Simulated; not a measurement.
# LaB6: relaxation

input.yaml:

```yaml
crystal:
  lattice:
    - [4.16975244, 0.01621918, -0.02788818]
    - [0.01621918, 4.1697895, -0.02143356]
    - [-0.02788818, -0.02143356, 4.13806342]
  atoms:
    - { symbol: La, position: [0.006675, 0.995887, 0.998735] }
    - { symbol: B, position: [0.202831, 0.502895, 0.496219] }
    - { symbol: B, position: [0.498401, 0.203653, 0.503473] }
    - { symbol: B, position: [0.808206, 0.488407, 0.498438] }
    - { symbol: B, position: [0.504866, 0.810575, 0.495088] }
    - { symbol: B, position: [0.500888, 0.50293, 0.20109] }
    - { symbol: B, position: [0.49463, 0.495973, 0.793957] }
kpoints:
  mp_grid: { grid: [4, 4, 4], shift: [0.5, 0.0, 0.0] }
magnetization:
  spin_polarized: false
scf:
  occupations: { method: fermi_dirac, width: 0.0112 }
  lower_state_search: "off"
hamiltonian:
  pseudopotentials: { kind: paw }
  xc: pbe
basis:
  ecutwfc: 420
  fft_grid_basis: typed
relax:
  max_steps: 40
output:
  forces: true
  stress: true
  eigenvalues: true
  populations: true
  elf: true
  write_potential: true
  volumetric_format: npy
  dos:
    e_range: [-12, 8]
    de: 0.05
    projected: { site_lists: { B: [B], La: [La] } }
  bader: false
checkpoint:
  read: saved_state
```

Launch command:

```bash
dft run input.yaml --threads 2 --pin off --max-ram 2560MiB --backend cpu --events-out ev --progress --plain --runs-dir out
```

Origin of the cell: a known structure type with other elements, at an estimated volume, so it need not be a known compound.

The saved state is a converged single point of the same cell.

Steps:

```tsv
step	ΔF (meV/atom)	max force component (eV/Å)	SCF iterations	step was
1	0.0	1.360	3	accepted
2	-6.9	0.713	5	accepted
3	-15.5	0.045	5	accepted
4	-15.5	0.004	4	accepted
5	-15.5	0.004	2	accepted
```

Before:

Space group P1 (No. 1); the run's cell has a = 4.170 Å, b = 4.170 Å, c = 4.138 Å, α = 90.59°, β = 90.77°, γ = 89.55°. Shortest distances: B–B 1.64 Å, B–La 3.00 Å.

After:

Space group P-1 (No. 2); the run's cell has a = 4.170 Å, b = 4.170 Å, c = 4.138 Å, α = 90.59°, β = 90.77°, γ = 89.55°. Shortest distances: B–B 1.65 Å, B–La 3.03 Å.

```xyz
7
Lattice="4.1698 0.0162 -0.0279 0.0162 4.1698 -0.0214 -0.0279 -0.0214 4.1381" Properties=species:S:1:pos:R:3 pbc="T T T"
La   -0.0019    4.1486    4.1089
B     0.8379    2.0814    2.0386
B     2.0879    0.8309    2.0381
B     3.3400    2.0836    2.0347
B     2.0901    3.3342    2.0351
B     2.0906    2.0840    0.7940
B     2.0871    2.0812    3.2792
```

```
Free energy lowered by                                                                 : 15.5 meV/atom
Final pressure                                                                         : -0.58 GPa
Relaxation steps listed                                                                : 5
Formation energy (elements under the same functional, gases as molecules, uncorrected) : -0.564 eV/atom
```

Caveats: no moments, though an odd count or open d shells may carry them; no spin-orbit coupling, though heavy elements are present; the SCF threshold is looser than advised for a stress; the k mesh is coarse if the cell is a metal.

The run took 23 s on 2 threads of AMD EPYC 7R43 64-Core Processor (Zen 3), with other jobs on the host, peak memory 0.41 GiB, from a saved density.
